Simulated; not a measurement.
Theory: DFT PBE, scalar-relativistic, plane waves, PAW. All cells share a 420 eV cutoff and Γ-centred k meshes spaced at most about 0.3 Å⁻¹ (about 0.25 or finer for metals, 2π included). No spin polarisation.

Temperature and zero-point effects are left out.

Question: Order these relaxed structures of Sc3C by energy, lowest first, with the energy over the lowest of them.
1. Space group Pm-3m (No. 221), cubic, a = 4.014 Å. Around Sc lie 4 C at 2.84 Å and 8 Sc at 2.84 Å; C is surrounded by 12 Sc at 2.84 Å.
2. Space group P6_3/mmc (No. 194), hexagonal, a = 8.432 Å, c = 3.036 Å. Around Sc lie 2 C at 2.27 Å, 4 Sc at 2.93–3.04 Å and 4 Sc at 3.52 Å; C has 6 Sc at 2.27 Å.

Answer: 2 (0 meV/atom), 1 (425 meV/atom). Forms: cell 2 P6_3/mmc; cell 1 Cu3Au (L1_2) type, Pm-3m. Counting Sc atoms around C (those within 1.25 times the shortest such distance or 1.15 times the sum of covalent radii): cell 2 has C 6; cell 1 has C 12. Both come from invented guesses. The lowest form computed isn't among them: it has space group P-6m2 (No. 187), 19.4 Å³/atom and lies 292 meV/atom below the best shown. Even the lowest of the cells shown lies +0.21 eV/atom against the elements.

Cells relaxed within their symmetry can be saddle points. Some types were kept out of the candidates beforehand, so the set may lack a known form.
